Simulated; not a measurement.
An input:

```yaml
crystal:
  lattice:
    - [-1.4123906798, 1.4123906798, 1.4123906798]
    - [1.4123906798, -1.4123906798, 1.4123906798]
    - [1.4123906798, 1.4123906798, -1.4123906798]
  atoms:
    - { symbol: Fe, position: [0.0, 0.0, 0.0], spin: 2.132 }
hamiltonian:
  xc: pbesol
  pseudopotentials:
    kind: paw
    paw:
      Fe: "pseudopotentials/Fe.paw"
basis:
  ecutwfc: 420
  fft_grid_basis: typed
kpoints:
  mp_grid: { grid: [26, 26, 26], shift: [0, 0, 0] }
magnetization:
  spin_polarized: true
scf:
  occupations: { method: fermi_dirac, width: 0.05 }
output:
  stress: true
```

Output

```
Warning: the record states the generating functional pbe (its physics header spells it `PBE`), which answers neither for hamiltonian.xc's functional nor for the pbesol family's — results may be inconsistent (PPs are generated against a specific XC)
Engine: dft, x86_64-unknown-linux-gnu
Pseudopotentials: kind: paw
Pseudopotential: Fe, paw, valence charge 16, recommended cutoff 420 eV (normal) 
Functional definition: PBEsol
  exchange = pbesol_x
  correlation = pbesol_c
Crystal: 1 atoms, lattice volume = 11.270 Å³
Basis set: ecut = 420 eV, 225 PW (Γ)
Bands: 14, of which v1, the nominal top of the filled ones, is band 8 counted from 1 (7 counted from 0)
Symmetry: 48 space group operations
Space group: Im-3m (ITA 229), of the structure as read, at distance tolerance 2.2e-5 Å
Magnetic group: BNS 229.140 (UNI 1642), of the structure as read, at distance tolerance 2.2e-5 Å
k-points: 511 of 17576
Non-local potential: Fe, projectors of the file, l = 0: 3, l = 1: 2, l = 2: 3, l = 3: 1
PAW form: soft (Blöchl's): semilocal exchange-correlation on the pseudo side does not see the compensation charge
PAW frozen core: Fe, regenerated for the run's functional, and the local potential with it (the file was generated under x = pbe(κ = 0.804, μ = 0.2195149727645171), c = pbe(β = 0.06672455060314922))
PAW one-centre angular grid: Fe, 590 points (default); XC on 64 Gauss nodes
Initial density: superposition of atomic densities (chi_scale 0.1, normalization cell)
Starting moments: Σ|m| = 2.132 μB on 1 of 1 site
Initial wavefunctions: pseudopotential atomic-orbital guess
Functional: x = pbesol(κ = 0.804, μ = 0.12345679012345678), c = pbesol(β = 0.046)
SCF iter   1: F=—  HF=-4449.100540 eV  |F-HF|=—  |Δ(HF+E_count)|=         —  Δρ=1.07e-1 (↑6.84e-2 ↓1.07e-1)  dr2=2.10e0  dr2_m=9.42e-2  M=2.016 μB ∫|m|=2.038 μB  β_m=0.30  ethr=3.10e-3  ⟨swp⟩=4.9  Hψ=68036  notcnv=0
Mixer restart at iter 1: flushing history
SCF iter   2: F=—  HF=-4448.230497 eV  |F-HF|=—  |Δ(HF+E_count)|=   8.70e-1  Δρ=6.01e-2 (↑6.01e-2 ↓3.71e-2)  dr2=4.50e-2  dr2_m=2.34e-1  M=2.183 μB ∫|m|=2.239 μB  β_m=0.29  ethr=3.10e-3  ⟨swp⟩=3.4  Hψ=36217  notcnv=0  defer=927
SCF iter   3: F=—  HF=-4448.450051 eV  |F-HF|=—  |Δ(HF+E_count)|=   2.20e-1  Δρ=3.53e-2 (↑3.53e-2 ↓3.16e-2)  dr2=3.89e-3  dr2_m=1.13e-1  M=2.159 μB ∫|m|=2.221 μB  β_m=0.65  ethr=2.81e-4  ⟨swp⟩=3.0  Hψ=29423  notcnv=0  defer=942
SCF iter   4: F=—  HF=-4448.828186 eV  |F-HF|=—  |Δ(HF+E_count)|=   3.78e-1  Δρ=1.61e-2 (↑1.61e-2 ↓2.45e-3)  dr2=2.58e-2  dr2_m=5.70e-3  M=2.172 μB ∫|m|=2.261 μB  β_m=0.82  ethr=2.43e-5  ⟨swp⟩=2.7  Hψ=30324  notcnv=0  defer=947
SCF iter   5: F=—  HF=-4448.839810 eV  |F-HF|=—  |Δ(HF+E_count)|=   1.16e-2  Δρ=1.23e-3 (↑1.23e-3 ↓9.90e-4)  dr2=2.97e-5  dr2_m=1.17e-4  M=2.157 μB ∫|m|=2.251 μB  β_m=0.77  ethr=2.43e-5  ⟨swp⟩=2.1  Hψ=30215  notcnv=0  defer=992
SCF iter   6: F=—  HF=-4448.840077 eV  |F-HF|=—  |Δ(HF+E_count)|=   2.67e-4  Δρ=1.85e-4 (↑1.85e-4 ↓1.05e-4)  dr2=3.29e-6  dr2_m=1.36e-6  M=2.157 μB ∫|m|=2.251 μB  β_m=0.89  ethr=1.85e-7  ⟨swp⟩=2.3  Hψ=24281  notcnv=0  defer=991
SCF iter   7: F=—  HF=-4448.840083 eV  |F-HF|=—  |Δ(HF+E_count)|=   5.25e-6  Δρ=4.71e-5 (↑1.93e-5 ↓4.71e-5)  dr2=3.86e-7  dr2_m=2.08e-8  M=2.156 μB ∫|m|=2.251 μB  β_m=0.94  ethr=2.06e-8  ⟨swp⟩=2.2  Hψ=19225  notcnv=0  defer=991
SCF iter   8: F=—  HF=-4448.840083 eV  |F-HF|=—  |Δ(HF+E_count)|=   6.81e-9  Δρ=2.11e-5 (↑1.96e-5 ↓2.11e-5)  dr2=1.29e-7  dr2_m=2.48e-10  M=2.156 μB ∫|m|=2.251 μB  β_m=0.97  ethr=2.41e-9  ⟨swp⟩=1.0  Hψ=14330  notcnv=0  defer=991
SCF iter   9: F=-4448.840083 eV  HF=-4448.840083 eV  |F-HF|=2.74e-9  |Δ(HF+E_count)|=   2.51e-8  Δρ=3.56e-6 (↑3.56e-6 ↓2.76e-6)  dr2=3.26e-9  dr2_m=1.90e-11  M=2.156 μB ∫|m|=2.251 μB  ethr=6.25e-10  ⟨swp⟩=2.2  Hψ=42331  notcnv=0
SCF 1 converged in 9 iterations: F = -4448.840083 eV  dr2 = 3.26e-9
SCF converged after 9 iterations
Magnetization: 2.1564 μB (9.0782 up, 6.9218 down)
Absolute magnetization: 2.2512 μB (∫|ρ↑−ρ↓|, with the PAW one-centre terms)
Spin contamination: 0.0316 ħ² per cell (⟨S²⟩ above its minimum at these occupations)
Per-site moments (μB) at R_I (Å): [(2.190401916856823, 1.0091121222395176)]
Free energy (F): -4448.840083 eV
Harris-Foulkes:  -4448.840083 eV  (|F-HF|=2.74e-9)
Internal energy: -4448.832263 eV  (E = F + TS)
E sigma→0 (E₀):  -4448.836173 eV
Entropy (-TS):   -0.007820 eV (-7.820 meV/atom)
Fermi energy:    18.578971 eV
--- Per-component energies (eV) ---
  E_band       = -210.159784
  E_kinetic    = 350.856018
  E_local      = -2053.824659  (includes V_loc(G=0)·N_el)
  E_nonlocal   = 219.495925
  E_hartree    = 860.977710
  E_xc         = -117.224107
  E_vxc        = -151.571192  (∫ρ·V_xc dr)
  E_paw        = -1334.713058  (= ΣΔE_a)
  E_vpaw       = -297.075615  (= ΣTr[D̂ρ^β])
  E_aug_tail   = 0.000931  (compensation charges beyond the density's cutoff)
  E_ewald      = -2374.580223
  E_core_change = 0.179202  (= ΣΔE_core)
  E_smearing   = -0.007820  (= −TS)
  E_closure    = 0.000000  (closes the sum)
  Σ components = -4448.840083   (vs F -4448.840083, Δ=0.00e0)
--- Stress (GPa, compression-positive) ---
       -8.266842      -0.000000      -0.000000
       -0.000000      -8.266842      -0.000000
       -0.000000       0.000000      -8.266842
  P = ⅓ Tr σ = -8.2668 GPa (-82.668 kbar)
```

Timing: a run of the PBEsol equation of state behind this took 4 s of wall time on 4 threads (processor not recorded). The program was a development build.
